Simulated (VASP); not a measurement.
# GaPH2 in VASP: a series of runs

One slab, GaPH2, is run at these levels: PBE+D3(BJ); tasks: single point.

Program: VASP 6.6.1. These are calculated values, not measurements. Logs are shortened: lines on timing, memory, paths and dates and some standing lists are left out, and cuts for length are marked.

### Step 1. The structure

The cell holds a slab with vacuum, 4 atoms: a = 3.740 Å, b = 3.740 Å, c = 32.000 Å, α = 90.00°, β = 90.00°, γ = 120.00°.

The cell was built by a generator and needn't be a form met in nature.

### Step 2. Single point, PBE+D3(BJ)

Input file INCAR:

```
PREC = Accurate ; ENCUT = 520
EDIFF = 1E-6 ; ISMEAR = 0
SIGMA = 0.1 ; LREAL = F
LASPH = T ; NELM = 100
ALGO = Normal ; ISIF = 2
LWAVE = F ; LCHARG = T
LDIPOL = T ; IDIPOL = 3
DIPOL = 0.5 0.5 0.501 ; GGA = PE
IVDW = 12 ; LELF = T
LVHAR = T ; LVACPOTAV = T
NBANDS = 18
```

Input file KPOINTS:

```
regular mesh
0
Gamma
  6 6 1
```

Input file POSCAR:

```
GaPH2
1.0
    3.7395700000      0.0000000000      0.0000000000
   -1.8697850000      3.2385626192      0.0000000000
    0.0000000000      0.0000000000     32.0000000000
Ga P H
1 1 2
Direct
    0.3333333333      0.6666666667      0.5119270833
    0.6666666667      0.3333333333      0.4880729167
    0.3333333333      0.6666666667      0.5597395833
    0.6666666667      0.3333333333      0.4449479167
```

Potentials or basis: VASP PAW PBE potentials, release 64 (Ga_d, P, H).

Launch:

```bash
> cat potpaw_PBE.64/Ga_d/POTCAR potpaw_PBE.64/P/POTCAR potpaw_PBE.64/H/POTCAR > POTCAR
> mpirun -np 1 vasp_std > vasp.out
```

OUTCAR:

```text
PREC = Accurate
   ENCUT = 520
   EDIFF = 1E-6
   ISMEAR = 0
   LREAL = F
   LASPH = T
   NELM = 100
   ISIF = 2
   GGA = PE
   IVDW = 12
 IVDW          = 12

 ion  position               nearest neighbor table
   1  0.333  0.667  0.512-   3 1.53   2 2.29   2 2.29   2 2.29
   2  0.667  0.333  0.488-   4 1.38   1 2.29   1 2.29   1 2.29
   3  0.333  0.667  0.560-   1 1.53
   4  0.667  0.333  0.445-   2 1.38

  LATTYP: Found a hexagonal cell.
 ALAT       =     3.7395700000
 C/A-ratio  =     8.5571335742

  Lattice vectors:

 A1 = (   3.7395700000,   0.0000000000,   0.0000000000)
 A2 = (  -1.8697850000,   3.2385626192,   0.0000000000)
 A3 = (   0.0000000000,   0.0000000000,  32.0000000000)

Analysis of symmetry for initial positions (statically):
=====================================================================
 Subroutine PRICEL returns:
 Original cell was already a primitive cell.

 Routine SETGRP: Setting up the symmetry group for a
 hexagonal supercell.

 Subroutine GETGRP returns: Found  6 space group operations
 (whereof  6 operations were pure point group operations)
 out of a pool of 24 trial point group operations.

The static configuration has the point symmetry C_3v.

Analysis of symmetry for dynamics (positions and initial velocities):
=====================================================================
 Subroutine PRICEL returns:
 Original cell was already a primitive cell.

 Routine SETGRP: Setting up the symmetry group for a
 hexagonal supercell.

 Subroutine GETGRP returns: Found  6 space group operations
 (whereof  6 operations were pure point group operations)
 out of a pool of 24 trial point group operations.

The dynamic configuration has the point symmetry C_3v.

 Subroutine INISYM returns: Found  6 space group operations
 (whereof  6 operations are pure point group operations),
 and found     1 'primitive' translations

----------------------------------------------------------------------------------------

                                     Primitive cell

  volume of cell :     387.5466

  direct lattice vectors                    reciprocal lattice vectors
     3.739570000  0.000000000  0.000000000     0.267410424  0.154389480  0.000000000
    -1.869785000  3.238562619  0.000000000     0.000000000  0.308778961  0.000000000
     0.000000000  0.000000000 32.000000000     0.000000000  0.000000000  0.031250000

  length of vectors
     3.739570000  3.739570000 32.000000000     0.308778961  0.308778961  0.031250000

  position of ions in fractional coordinates (direct lattice)
     0.333333333  0.666666667  0.511927083
     0.666666667  0.333333333  0.488072917
     0.333333333  0.666666667  0.559739583
     0.666666667  0.333333333  0.444947917

  ion indices of the primitive-cell ions
   primitive index   ion index
                 1           1
                 2           2
                 3           3
                 4           4

----------------------------------------------------------------------------------------

 KPOINTS: regular mesh

Automatic generation of k-mesh.
 Grid dimensions read from file:
 generate k-points for:    6    6    1

 Generating k-lattice:

  Cartesian coordinates                     Fractional coordinates (reciprocal lattice)
     0.044568404  0.025731580  0.000000000     0.166666667 -0.000000000  0.000000000
     0.000000000  0.051463160  0.000000000     0.000000000  0.166666667  0.000000000
     0.000000000  0.000000000  0.031250000     0.000000000  0.000000000  1.000000000

  Length of vectors
     0.051463160  0.051463160  0.031250000

  Shift w.r.t. Gamma in fractional coordinates (k-lattice)
     0.000000000  0.000000000  0.000000000

 Subroutine IBZKPT returns following result:
 ===========================================

 Found      7 irreducible k-points:

 Following reciprocal coordinates:
            Coordinates               Weight
  0.000000  0.000000  0.000000      1.000000
  0.166667  0.000000  0.000000      6.000000
  0.333333 -0.000000  0.000000      6.000000
  0.500000  0.000000  0.000000      3.000000
  0.166667  0.166667  0.000000      6.000000
  0.333333  0.166667  0.000000     12.000000
  0.333333  0.333333  0.000000      2.000000
   k-points           NKPTS =      7   k-points in BZ     NKDIM =      7   number of bands    NBANDS=     18
   number of dos      NEDOS =    301   number of ions     NIONS =      4
   total plane-waves  NPLWV = 188160
   dimension x,y,z NGX =    28 NGY =   28 NGZ =  240
   dimension x,y,z NGXF=    56 NGYF=   56 NGZF=  480
   ions per type =               1   1   2
   NGX,Y,Z   is equivalent  to a cutoff of  12.45, 12.45, 12.47 a.u.
   NGXF,Y,Z  is equivalent  to a cutoff of  24.90, 24.90, 24.94 a.u.
 SYSTEM =  unknown system
   PREC   = accura    normal or accurate (medium, high low for compatibility)
   ISTART =      0    job   : 0-new  1-cont  2-samecut
   ICHARG =      2    charge: 1-file 2-atom 10-const
   ISPIN  =      1    spin polarized calculation?
   LNONCOLLINEAR =      F non collinear calculations
   LSORBIT =      F    spin-orbit coupling
   LASPH  =      T    aspherical Exc in radial PAW
   ENCUT  =  520.0 eV  38.22 Ry    6.18 a.u.   6.95  6.95 59.50*2*pi/ulx,y,z
   NELM   =    100;   NELMIN=  2; NELMDL= -5     # of ELM steps
   EDIFF  = 0.1E-05   stopping-criterion for ELM
   LREAL  =      F    real-space projection
   EDIFFG = 0.1E-04   stopping-criterion for IOM
   NSW    =      0    number of steps for IOM
   IBRION =     -1    ionic relax: 0-MD 1-quasi-New 2-CG
   NFREE  =      0    steps in history (QN), initial steepest desc. (CG)
   ISIF   =      2    stress and relaxation
   ISYM   =      2    0-nonsym 1-usesym 2-fastsym
   POTIM  = 0.5000    time-step for ionic-motion
   TEBEG  =    0.0;   TEEND  =   0.0 temperature during run
   PSTRESS=    0.0 pullay stress
   NELECT =      20.0000    total number of electrons
   NUPDOWN=      -1.0000    fix difference up-down
   EMIN   =  10.00;   EMAX   =-10.00  energy-range for DOS
   EFERMI =   0.00;   METHOD = LEGACY
   ISMEAR =     0;   SIGMA  =   0.10  broadening in eV -4-tet -1-fermi 0-gaus
   EFERMI_NEDOS =   21; number of points for ismear=-14 and -15
   IALGO  =     38    algorithm
   IMIX   =      4    mixing-type and parameters
     AMIX     =   0.40;   BMIX     =  1.00
     AMIX_MAG =   1.60;   BMIX_MAG =  1.00
  volume/ion in A,a.u.               =      96.89       653.82
  Fermi-wavevector in a.u.,A,eV,Ry     =   0.609504  1.151796  5.054505  0.371496
  Thomas-Fermi vector in A             =   1.664724
   LORBIT       =      0    0 simple, 1 ext, 2 COOP (PROOUT), +10 PAW based schemes
   GGA     = PE    functional components
   LHFCALC =     F    Hartree Fock is set to
   AEXX    =    0.0000 exact exchange contribution
   IVDW    =    12    specifies the selected vdW correction
   LEPSILON=     F    determine dielectric tensor
   LRPA    =     F    only Hartree local field effects (RPA)
 non-spin polarized calculation
 Gauss-broadening in eV      SIGMA  =   0.10
  energy-cutoff  :      520.00
  volume of cell :      387.55
 maximum number of plane-waves:     10478
 NGX is ok and might be reduce to    28
   NGX = 13   NGY = 13   NGZ =119

 dipolmoment           0.000000      0.000000     -0.000007 electrons x Angstroem

 number of electron      20.0000004 magnetization

 dipolmoment           0.000000      0.000000      0.119368 electrons x Angstroem

 Free energy of the ion-electron system (eV)
  ---------------------------------------------------
  ext. energy  EPLUGINS =         0.00000000
  ---------------------------------------------------
  free energy    TOTEN  =       -15.29211260 eV

  energy without entropy =      -15.29211260  energy(sigma->0) =      -15.29211260

 E-fermi :  -3.6928     XC(G=0):  -1.6363

 val. band max:       -4.1934731816   @ k =   0.0000   0.0000   0.0000
 cond. band min:      -1.3442159898   @ k =   0.0000   0.0000   0.0000
 fundamental gap:      2.8492571918
 Fermi energy:        -3.6928135709

 k-point     1 :       0.0000    0.0000    0.0000
  band No.  band energies     occupation
      1     -18.0606      2.00000
      2     -18.0313      2.00000
      3     -18.0313      2.00000
      4     -17.8538      2.00000
      5     -17.8538      2.00000
      6     -16.1141      2.00000
      7     -10.5280      2.00000
      8      -6.3170      2.00000
      9      -4.1935      2.00000
     10      -4.1935      2.00000
     11      -1.3442      0.00000
     12      -0.5865      0.00000
     13       0.2925      0.00000
     14       0.8597      0.00000
     15       1.1335      0.00000
     16       1.1336      0.00000
     17       1.2531      0.00000
     18       1.7766      0.00000

 k-point     2 :       0.1667    0.0000    0.0000
  band No.  band energies     occupation
      1     -18.0967      2.00000
      2     -18.0157      2.00000
      3     -18.0035      2.00000
      4     -17.8657      2.00000
      5     -17.8548      2.00000
      6     -15.8140      2.00000
      7     -10.4069      2.00000
      8      -6.4394      2.00000
      9      -5.8292      2.00000
     10      -4.6887      2.00000
     11      -0.5730      0.00000
     12      -0.2149      0.00000
     13       0.6790      0.00000
     14       1.0512      0.00000
     15       1.3053      0.00000
     16       1.7314      0.00000
     17       2.0761      0.00000
     18       2.1592      0.00000

 k-point     3 :       0.3333   -0.0000    0.0000
  band No.  band energies     occupation
      1     -18.1444      2.00000
      2     -17.9848      2.00000
      3     -17.9726      2.00000
      4     -17.8843      2.00000
      5     -17.8559      2.00000
      6     -15.0519      2.00000
      7     -10.3314      2.00000
      8      -8.1511      2.00000
      9      -6.1273      2.00000
     10      -5.4217      2.00000
     11      -1.0394      0.00000
     12       0.2917      0.00000
     13       1.1115      0.00000
     14       1.7720      0.00000
     15       2.0579      0.00000
     16       2.5958      0.00000
     17       3.1393      0.00000
     18       3.1969      0.00000

 k-point     4 :       0.5000    0.0000    0.0000
  band No.  band energies     occupation
      1     -18.1650      2.00000
      2     -17.9697      2.00000
      3     -17.9607      2.00000
      4     -17.8917      2.00000
      5     -17.8559      2.00000
      6     -14.5041      2.00000
      7     -10.6693      2.00000
      8      -8.6945      2.00000
      9      -6.1676      2.00000
     10      -5.7174      2.00000
     11      -1.1049      0.00000
     12      -0.0226      0.00000
     13       0.9624      0.00000
     14       2.9205      0.00000
     15       3.2421      0.00000
     16       3.4867      0.00000
     17       3.8493      0.00000
     18       3.9271      0.00000

 k-point     5 :       0.1667    0.1667    0.0000
  band No.  band energies     occupation
      1     -18.1292      2.00000
      2     -18.0012      2.00000
      3     -17.9750      2.00000
      4     -17.8783      2.00000
      5     -17.8576      2.00000
      6     -15.2754      2.00000
      7     -10.2871      2.00000
      8      -7.5370      2.00000
      9      -6.2036      2.00000
     10      -5.7014      2.00000
     11      -0.0352      0.00000
     12       0.6266      0.00000
     13       1.0176      0.00000
     14       1.4613      0.00000
     15       1.9201      0.00000
     16       2.0656      0.00000
     17       2.4897      0.00000
     18       2.6142      0.00000

 k-point     6 :       0.3333    0.1667    0.0000
  band No.  band energies     occupation
      1     -18.1555      2.00000
      2     -17.9804      2.00000
      3     -17.9601      2.00000
      4     -17.8861      2.00000
      5     -17.8615      2.00000
      6     -14.5359      2.00000
      7     -10.4894      2.00000
      8      -8.4907      2.00000
      9      -6.8024      2.00000
     10      -5.9925      2.00000
     11       0.1235      0.00000
     12       0.8047      0.00000
     13       0.9033      0.00000
     14       1.9825      0.00000
     15       2.8428      0.00000
     16       3.1718      0.00000
     17       3.7294      0.00000
     18       4.1023      0.00000

 k-point     7 :       0.3333    0.3333    0.0000
  band No.  band energies     occupation
      1     -18.1557      2.00000
      2     -17.9766      2.00000
      3     -17.9612      2.00000
      4     -17.8762      2.00000
      5     -17.8747      2.00000
      6     -14.2314      2.00000
      7     -10.5446      2.00000
      8      -8.4516      2.00000
      9      -7.7160      2.00000
     10      -6.0122      2.00000
     11       0.4178      0.00000
     12       0.7945      0.00000
     13       1.4025      0.00000
     14       3.1291      0.00000
     15       3.5367      0.00000
     16       4.1612      0.00000
     17       4.6393      0.00000
     18       4.8655      0.00000

------------------------ aborting loop because EDIFF is reached ----------------------------------------

 Edisp (eV)   -0.39231

 E8    (eV) :    -0.1611

  FORCE on cell =-STRESS in cart. coord.  units (eV):
  Direction    XX          YY          ZZ          XY          YZ          ZX
  --------------------------------------------------------------------------------------
  -------------------------------------------------------------------------------------
  Total       2.42842     2.42842     2.25808    -0.00000     0.00000     0.00000
  in kB      10.03944    10.03944     9.33523    -0.00000     0.00000     0.00000
  external pressure =        9.80 kB  Pullay stress =        0.00 kB

 VOLUME and BASIS-vectors are now :
 -----------------------------------------------------------------------------
  energy-cutoff  :      520.00
  volume of cell :      387.55
      direct lattice vectors                 reciprocal lattice vectors
     3.739570000  0.000000000  0.000000000     0.267410424  0.154389480  0.000000000
    -1.869785000  3.238562619  0.000000000     0.000000000  0.308778961  0.000000000
     0.000000000  0.000000000 32.000000000     0.000000000  0.000000000  0.031250000

 POSITION                                       TOTAL-FORCE (eV/Angst)
 -----------------------------------------------------------------------------------
     -0.00000      2.15904     16.38167         0.000000     -0.000000      0.300311
      1.86979      1.07952     15.61833        -0.000000      0.000000      0.235388
     -0.00000      2.15904     17.91167        -0.000000     -0.000000      0.357647
      1.86979      1.07952     14.23833        -0.000000     -0.000000     -0.893347
 -----------------------------------------------------------------------------------
    total drift:                                0.000001     -0.000001      0.000401

  FREE ENERGIE OF THE ION-ELECTRON SYSTEM (eV)
  ---------------------------------------------------
  free  energy   TOTEN  =       -15.6844259872 eV

  energy  without entropy=      -15.6844259872  energy(sigma->0) =      -15.68442599

 vacuum level on the upper side and lower side of the slab         1.956         0.174
```

Run time: 68 s. Hardware: 1 thread of Intel Xeon Platinum 8488C (Sapphire Rapids), shared host; peak memory 0.43 GiB.

Results:

* Free energy: -15.6844 eV
* Largest force: 0.893 eV/Å
* Band gap on the k mesh: 2.85 eV, direct
* Dispersion energy per atom: -0.098 eV
* Ionisation potential of the upper face: 6.15 eV

Forces in eV/Å, atoms in the order of the input:
```
Ga   0.000  0.000  0.300
P    0.000  0.000  0.235
H    0.000  0.000  0.358
H    0.000  0.000 -0.893
```

Levels at points of the mesh, in eV from the valence-band top:
```csv
k point,band 7,band 8,band 9,band 10,band 11,band 12,band 13,band 14
"(0.00, 0.00, 0.00)",-6.33,-2.12,0.00,0.00,2.85,3.61,4.49,5.05
"(0.50, 0.00, 0.00)",-6.48,-4.50,-1.97,-1.52,3.09,4.17,5.16,7.11
```

### Step 3. Single point, PBE+D3(BJ)

This run uses another cell than the first one, of 104.19 Å³/atom, 1.075 times its volume.

Input file INCAR:

```
  PREC = Accurate
  ENCUT = 520
  EDIFF = 1E-6
  ISMEAR = 0
  SIGMA = 0.02
  LREAL = F
  LASPH = T
  NELM = 100
  ALGO = Fast
  ISIF = 2
  LWAVE = F
  LCHARG = F
  LDIPOL = T
  IDIPOL = 3
  DIPOL = 0.5 0.5 0.501
  GGA = PE
  IVDW = 12
  NBANDS = 18
```

Input file KPOINTS:

```
Automatic mesh
0
Gamma
  9 9 1
```

Input file POSCAR:

```
GaPH2
1.0
    3.8778670954      0.0000000000      0.0000000000
   -1.9389335477      3.3583314171      0.0000000000
    0.0000000000      0.0000000000     32.0000000000
Ga P H
1 1 2
Direct
    0.3333333333      0.6666666667      0.5123450979
    0.6666666667      0.3333333333      0.4878894289
    0.3333333333      0.6666666667      0.5609928565
    0.6666666667      0.3333333333      0.4434601167
```

Potentials or basis: VASP PAW PBE potentials, release 64 (Ga_d, P, H).

Launch:

```bash
> cat potpaw_PBE.64/Ga_d/POTCAR potpaw_PBE.64/P/POTCAR potpaw_PBE.64/H/POTCAR > POTCAR
> mpirun -np 1 vasp_std > vasp.out
```

Wall time 2.8 min (1 thread of Intel Xeon 6975P-C (Granite Rapids), shared host); peak memory 0.52 GiB.

It converged, with:

```yaml
Free_energy: -15.8054 eV
Largest_force: 0.039 eV/Å
Band_gap_on_the_k_mesh: 2.48 eV, direct
Dispersion_energy_per_atom: -0.090 eV
```

Forces in eV/Å, atoms in the order of the input:
```
Ga   0.000  0.000  0.030
P    0.000  0.000 -0.039
H    0.000  0.000 -0.024
H    0.000  0.000  0.034
```

Levels at points of the mesh, in eV from the valence-band top:
```
           k point  band 6  band 7  band 8  band 9  band 10  band 11  band 12  band 13  band 14  band 15
(0.00, 0.00, 0.00)  -11.32   -5.89   -1.98    0.00     0.00     2.48     3.80     4.74     5.23     5.23
```

Expect the measured gap to be larger: semilocal functionals such as PBE lack the derivative discontinuity.

### Step 4. Single point, PBE+D3(BJ)

This run uses another cell than the first one, of 104.19 Å³/atom, 1.075 times its volume.

Input file INCAR:

```
PREC = Accurate ; ENCUT = 520
EDIFF = 1E-6 ; ISMEAR = 0
SIGMA = 0.02 ; LREAL = F
LASPH = T ; NELM = 100
ALGO = Normal ; ISIF = 2
LWAVE = F ; LCHARG = F
LDIPOL = T ; IDIPOL = 3
DIPOL = 0.5 0.5 0.501 ; GGA = PE
IVDW = 12 ; NBANDS = 18
```

Input file KPOINTS:

```
regular mesh
0
Gamma
  9 9 1
```

POSCAR is that of step 3.

Launch:

```bash
> cat potpaw_PBE.64/Ga_d/POTCAR potpaw_PBE.64/P/POTCAR potpaw_PBE.64/H/POTCAR > POTCAR
> mpirun -np 1 vasp_std > vasp.out
```

It took 2.2 min on 1 thread of Intel Xeon 6975P-C (Granite Rapids), shared host; peak memory 0.51 GiB.

Results (log left out):

| Property | Result |
| --- | --- |
| Free energy | -15.8054 eV |
| Largest force | 0.039 eV/Å |
| Band gap on the k mesh | 2.48 eV, direct |
| Dispersion energy per atom | -0.090 eV |

Forces in eV/Å, atoms in the order of the input:
```
Ga   0.000  0.000  0.031
P    0.000  0.000 -0.039
H    0.000  0.000 -0.025
H    0.000  0.000  0.034
```

Levels at points of the mesh, in eV from the valence-band top:
```csv
k point,band 6,band 7,band 8,band 9,band 10,band 11,band 12,band 13,band 14,band 15
"(0.00, 0.00, 0.00)",-11.32,-5.89,-1.98,0.00,0.00,2.48,3.80,4.75,5.21,5.23
```
